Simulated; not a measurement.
These are results of DFT PBE, scalar-relativistic, plane waves, PAW, and for the lanthanide a 4f-in-core norm-conserving potential, not measurements. Settings: cutoff 690 eV, Γ-centred meshes spaced at most about 0.3 Å⁻¹, and about 0.25 Å⁻¹ or finer for metals (2π included), Gaussian smearing. No spin polarisation.

These are static total energies at zero pressure.

Two relaxed structures of HoAu₄:

A.

```cif
data_structure
_symmetry_space_group_name_H-M 'I4/m'
_symmetry_Int_Tables_number 87
_cell_length_a 6.7739
_cell_length_b 6.7739
_cell_length_c 4.2148
_cell_angle_alpha 90.000
_cell_angle_beta 90.000
_cell_angle_gamma 90.000
_cell_volume 193.40
loop_
_atom_site_label
_atom_site_type_symbol
_atom_site_symmetry_multiplicity
_atom_site_Wyckoff_symbol
_atom_site_fract_x
_atom_site_fract_y
_atom_site_fract_z
_atom_site_occupancy
Ho1 Ho 2 a 0.00000 0.00000 0.00000 1
Au1 Au 8 h 0.19925 0.40075 0.00000 1
```

B.

```cif
data_structure
_symmetry_space_group_name_H-M 'Immm'
_symmetry_Int_Tables_number 71
_cell_length_a 4.8546
_cell_length_b 5.4766
_cell_length_c 8.4269
_cell_angle_alpha 90.000
_cell_angle_beta 90.000
_cell_angle_gamma 90.000
_cell_volume 224.04
loop_
_atom_site_label
_atom_site_type_symbol
_atom_site_symmetry_multiplicity
_atom_site_Wyckoff_symbol
_atom_site_fract_x
_atom_site_fract_y
_atom_site_fract_z
_atom_site_occupancy
Ho1 Ho 2 a 0.00000 0.00000 0.00000 1
Au1 Au 8 l 0.50000 0.74880 0.83418 1
```

Question: Which would you expect to be lower, and how large is the difference?

Answer: A is lower, by 149 meV/atom. A has space group I4/m (No. 87), 19.3 Å³/atom and no gap on its mesh; B has space group Immm (No. 71), 22.4 Å³/atom and no gap. Counting all near atoms (those within 1.25 times the shortest distance at each site; a plus sign parts nearer from farther groups), A has Ho 12, Au 12 and B has Ho 12, Au 5+3. The denser one is the lower, and pressure would at first widen the difference. In A, around Ho lie 12 Au at 3.01–3.03 Å and 2 Ho at 4.21 Å; around Au lie 9 Au at 3.00–3.03 Å and 3 Ho at 3.01–3.03 Å. In B, Ho is surrounded by 12 Au at 3.12–3.13 Å; Au is surrounded by 5 Au at 2.73–2.81 Å and 3 Ho at 3.12–3.13 Å. Origin: A, reached from a cell as deposited in COD, among other starts; B, invented.

Spin–orbit coupling, which can matter for Au, is left out. Cells relaxed within their symmetry can be saddle points.

The lanthanide is trivalent by construction, without f bands, f moments or other valences.
